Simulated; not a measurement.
## BeH2: stable or not

The cell was found from a structure generator's guess, not taken from experiment.

Computed with DFT PBE, scalar-relativistic, plane waves, PAW. The final run on the 6-atom cell used 420 eV, a Γ-centred 8×8×8 mesh, 0.02 eV smearing and no spin polarisation.

```cif
data_structure
_symmetry_space_group_name_H-M 'Ibam'
_symmetry_Int_Tables_number 72
_cell_length_a 6.6133
_cell_length_b 6.8346
_cell_length_c 3.9181
_cell_angle_alpha 90.000
_cell_angle_beta 90.000
_cell_angle_gamma 90.000
_cell_volume 177.10
loop_
_atom_site_label
_atom_site_type_symbol
_atom_site_symmetry_multiplicity
_atom_site_Wyckoff_symbol
_atom_site_fract_x
_atom_site_fract_y
_atom_site_fract_z
_atom_site_occupancy
Be1 Be 4 b 0.00000 0.50000 0.25000 1
H1 H 8 j 0.11639 0.61261 0.50000 1
```

Energies over the elements count from the elements' standard structures at the same level (H₂ as a molecule), with no fitted energy shifts.

Question: These tests were run: energy against the elements; phonons on a 2×2×2 q mesh. What do they show?

Answer:

```tsv
test	result
energy against the elements	−0.026 eV/atom
phonons on a 2×2×2 q mesh	no imaginary mode on the mesh, but the interpolation dips to 15i cm⁻¹ between its points
```

It fails none of these tests outright. Whether a mixture of other phases lies lower isn't tested here. Undecided: energy against the elements (too near zero for this accuracy) and phonons on a 2×2×2 q mesh (too near zero for this accuracy).

Weakly bound directions are ill-defined at this level, which has no dispersion term. With hydrogen, zero-point motion can shift formation energies by some tens of meV/atom. The run for the phonons used an 8×8×8 k mesh.

Wall-clock times, where recorded: PBE single point (6 atoms), 4 s; PBE cell relaxation (3 runs, 6 atoms), 19 to 98 s each; PBE phonon run, 12 min. They ran on one thread of Arm Neoverse N1. Launch command: `dft run input.yaml --threads 1 --pin off --max-ram 2560MiB --backend cpu --events-out ev --progress --plain --runs-dir out`. Each time covers all that its run computed. The hosts were shared with other jobs. The program was a development build.
